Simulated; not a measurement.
# Mg started on a Ga site and a Ga vacancy, 9.80 Å apart on the ideal sites in zincblende GaAs, 63 atoms, charge +1

All numbers come from an electronic-structure code (PAW, plane waves, no spin–orbit coupling) at the single k point (¼, ¼, ¼) without its symmetry partners. The atoms were relaxed with PBEsol in a fixed cell; other functionals are single points on those atoms unless said otherwise. The valence top and gap of the host come from its small cell on a dense mesh, with the band extrema sought between the mesh points, lined up by the mean potential, PBEsol gap 0.42 eV, r²SCAN gap 0.99 eV. The charge correction uses an assumed dielectric constant of 12.9.

Cell: a = 11.320 Å, b = 11.320 Å, c = 11.320 Å, α = 90.00°, β = 90.00°, γ = 90.00°.

Nearest atoms after relaxation, from the placed atom (for vacancies from the middle of the vacant sites): As at 2.52 Å, As at 2.55 Å, As at 2.55 Å, As at 2.55 Å.

Chemical potentials μ are those of reference phases of the elements at zero temperature by the same functional (the usual solids, diamond for C, grey Sn, and the molecules H2, N2, O2, F2, Cl2, Br2 and S8).

```csv
functional,E(defect) − E(host) − Σ nμ + q·E_VBM (eV),monopole (eV),alignment (eV),formation energy at E_F = VBM (eV),moment (μB),"wall time, shared host"
PBEsol,3.99,0.14,-0.14,3.99,0.9,7.8 s on NVIDIA GB200 (relaxation)
r²SCAN,4.69,0.14,-0.14,4.69,1.0,8.4 s on NVIDIA GB200
```

Task: How does the monopole term follow by hand for this cubic cell?

Result: q²·α·e²/(4πε₀)/(2εL) with the Madelung constant α = 2.837 and e²/4πε₀ = 14.40 eV·Å: 1 × 2.837 × 14.40 / (2 × 12.9 × 11.320) = 0.14 eV.

r²SCAN one-electron levels near the gap (the ten most localised at most), from the host's valence top, not corrected for the charge's images:

```tsv
level (eV)	spin	filling	atoms sharing it	element of the atom with most weight
-0.14	up	0.00	33.0	spread
-0.13	up	0.00	31.1	spread
-0.06	down	0.00	24.1	spread
-0.05	down	0.00	23.0	spread
```

The charge may sit partly in a band of the host, at the cell's one k point and not at the band edge; then the formation energy is too high and the charge correction doesn't apply as it stands.

All elements are taken at their own reference at once; growth conditions shift these energies, within the limits that competing phases set.

One k point and a cell of this size can leave errors of several tenths of an eV in such numbers.
